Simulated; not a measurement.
Input and output of a one-shot G0W0 calculation on InGaN2 as one 4-atom ordering on the zincblende lattice (G0W0@PBE0 with 295 empty bands, a screening cutoff of 180 eV and a 6×6×6 mesh). The cell was relaxed beforehand with r2SCAN.

```yaml
crystal:
  lattice:
    - [1.6771431276, 0.9682990362, 5.5235296955]
    - [-1.6771431276, 0.9682990362, 5.5235296955]
    - [0.0, -1.9365980723, 5.5235296955]
  atoms:
    - { symbol: Ga, position: [0.9989676313, -0.0010323687, -0.0010323687] }
    - { symbol: In, position: [0.499471809, 0.499471809, 0.499471809] }
    - { symbol: "N", position: [0.3684123772, 0.3684123772, 0.3684123772] }
    - { symbol: "N", position: [0.8831481825, 0.8831481825, 0.8831481825] }
kpoints:
  mp_grid: { grid: [6, 6, 6] }
hamiltonian:
  xc: pbe0
scf:
  occupations: { method: fixed }
gw:
  n_empty_bands: 295
  ecut_chi: 180
  qp_bands: [v2, c2]
  qp_kpoints: band_edges
  screening: { model: contour_deformation }
```

Some lines of the output have been replaced by numbered gaps.
```
Functional definition: PBE0
Crystal: 4 atoms, lattice volume = 53.820 Å³
[1]
Bands: 22, of which v1, the nominal top of the filled ones, is band 18 counted from 1 (17 counted from 0)
[2]
Exchange kernel: α = 0.2500, full range, Wigner–Seitz truncation, v(0) = 17060.9469 eV·Å³, q-mesh 6×6×6
hybrid outer 1: dexx = +2.444e-2 eV, tail = 8.75e-5 eV
hybrid outer 2: dexx = +2.390e-6 eV, tail = 9.78e-8 eV, Δε = 3.79e-3 eV
Free energy (F): -10152.929722 eV
Fermi energy:    8.603084 eV
--- G₀W₀: contour deformation, 7 samples at zero and on the imaginary axis and 2 off it, 216 q-points, 295 empty bands' worth ---
    ik  band        ε_KS         Σx   Σc(E_QP)       V_xc       Z   E_QP_lin       E_QP  E_QP is
     0    17      8.6031   -22.9084     2.4311   -20.6381  0.7890     8.7635     8.7639  root
     0    18      8.6031   -22.9084     2.4311   -20.6381  0.7890     8.7635     8.7639  root
     0    19     10.4922   -11.0020    -3.2370   -14.1706  0.8274    10.4238    10.4238  root
     0    20     14.2706    -9.3252    -4.2497   -13.4565  0.8272    14.1523    14.1521  root
     1    17      8.0993   -22.5106     2.3796   -20.2668  0.7893     8.2350     8.2352  root
     1    18      8.1771   -22.5629     2.5227   -20.1846  0.7879     8.3213     8.3216  root
     1    19  [3]
     1    20     15.5318    -9.5716    -4.4604   -13.9450  0.8161    15.4449    15.4448  root
     3    17  [4]
     3    18      6.9640   -21.5166     2.7838   -18.8440  0.7825     7.0750     7.0752  root
     3    19  [5]
     3    20     15.4874    -8.4421    -4.2230   -12.4644  0.8216    15.2871    15.2866  root
     4    17      8.1735   -22.5573     2.3899   -20.3087  0.7893     8.3145     8.3148  root
     4    18      8.3407   -22.7189     2.4864   -20.3837  0.7884     8.4916     8.4919  root
     4    19     12.2695   -11.4272    -3.4150   -14.7928  0.8163    12.2201    12.2201  root
     4    20     15.3670    -9.4537    -4.4000   -13.7543  0.8164    15.2678    15.2676  root
     9    17      7.6577   -22.0925     2.5215   -19.7016  0.7869     7.7881     7.7883  root
     9    18      7.8536   -22.3304     2.5862   -19.8799  0.7868     7.9890     7.9893  root
     9    19  [6]
     9    20     14.6823    -8.2448    -4.0869   -12.1287  0.8298    14.4798    14.4793  root
    12    17      7.4497   -21.8503     2.5727   -19.4069  0.7854     7.5787     7.5790  root
    12    18      7.6287   -22.1287     2.6278   -19.6295  0.7859     7.7571     7.7574  root
    12    19     13.1801    -8.0974    -3.7923   -11.6569  0.8371    12.9479    12.9473  root
    12    20     14.1395    -9.1102    -4.1733   -13.1417  0.8315    13.9979    13.9977  root
    13    17      8.5365   -22.8518     2.4526   -20.5592  0.7888     8.6964     8.6967  root
    13    18  [7]
    13    19     11.2505   -11.9040    -3.0867   -14.9451  0.8195    11.2049    11.2049  root
    13    20     14.1979    -9.4384    -4.2344   -13.5601  0.8251    14.0853    14.0852  root
    18    17      7.6216   -21.9477     2.5093   -19.5587  0.7875     7.7417     7.7420  root
    18    18      8.3490   -22.7380     2.4934   -20.3993  0.7882     8.5034     8.5038  root
    18    19  [8]
    18    20  [9]
    26    17      8.3848   -22.7194     2.5057   -20.3727  0.7882     8.5435     8.5439  root
    26    18  [10]
    26    19     12.3191   -11.3246    -3.4985   -14.7789  0.8146    12.2749    12.2749  root
    26    20     13.9471    -9.8828    -4.1478   -13.9348  0.8197    13.8515    13.8513  root
  […]
```

The points are ik 0 = (0, 0, 0) (Γ), ik 1 = (0, 0, 1/6), ik 3 = (0, 0, -1/2), ik 4 = (0, 1/6, 1/6), ik 9 = (0, 1/3, 1/3), ik 12 = (0, -1/2, -1/2), ik 13 = (1/6, 1/6, 1/6), ik 18 = (1/6, 1/3, 1/3), ik 26 = (1/3, 1/3, 1/3), ik 29 = (1/3, -1/2, -1/2), ik 31 = (-1/2, -1/2, -1/2); band 18 is the last filled one.

Task: What stood in the gaps? They hold quasiparticle rows, the symmetry found, cutoff and plane waves at Γ.

Result:
```
[1]
Basis set: ecut = 420 eV, 1075 PW (Γ)
[2]
Symmetry: 6 space group operations
Space group: R3m (ITA 160)
[3]
     1    19     12.2930   -11.7011    -3.3313   -14.9925  0.8146    12.2532    12.2532  root
[4]
     3    17      6.2610   -21.0441     2.7811   -18.3413  0.7798     6.3392     6.3393  root
[5]
     3    19     14.7178    -8.4127    -4.1531   -12.4131  0.8211    14.5653    14.5650  root
[6]
     9    19     13.4748    -9.7282    -3.9726   -13.5893  0.8220    13.3633    13.3632  root
[7]
    13    18      8.5365   -22.8518     2.4526   -20.5592  0.7888     8.6964     8.6967  root
[8]
    18    19     12.8784   -11.1931    -3.6415   -14.7857  0.8124    12.8295    12.8295  root
[9]
    18    20     15.0206    -9.7175    -4.3061   -13.9316  0.8130    14.9287    14.9285  root
[10]
    26    18      8.3848   -22.7194     2.5057   -20.3727  0.7882     8.5435     8.5439  root
```
Only the leading digits can be foreseen; the rest is this run's record.

The quasiparticle gap on this mesh is 1.66 eV (direct at Γ), against 1.89 eV from PBE0: -0.23 eV. Renormalisation factors Z lie between 0.78 and 0.84. No extrapolation in bands, cutoff or mesh was made for G0W0.

It took 120 s on 1 × NVIDIA H100 80GB HBM3 with 2 threads of AMD EPYC 7R13 Processor (Zen 3), with other jobs on the host, load about 3.7 per core; peak host memory 2.6 GiB.

The cell comes from a prototype generator: it can be a known phase or a hypothetical one. Spin polarisation is off.

Spin-orbit coupling is left out, which matters wherever the heavy atoms make up the band edges.

The program warns that the k mesh is coarse for exact exchange in some of these runs, so their gaps aren't converged.

With a shallow d shell on the cation, G0W0 converges slowly in bands and cutoff, so these values are in doubt.
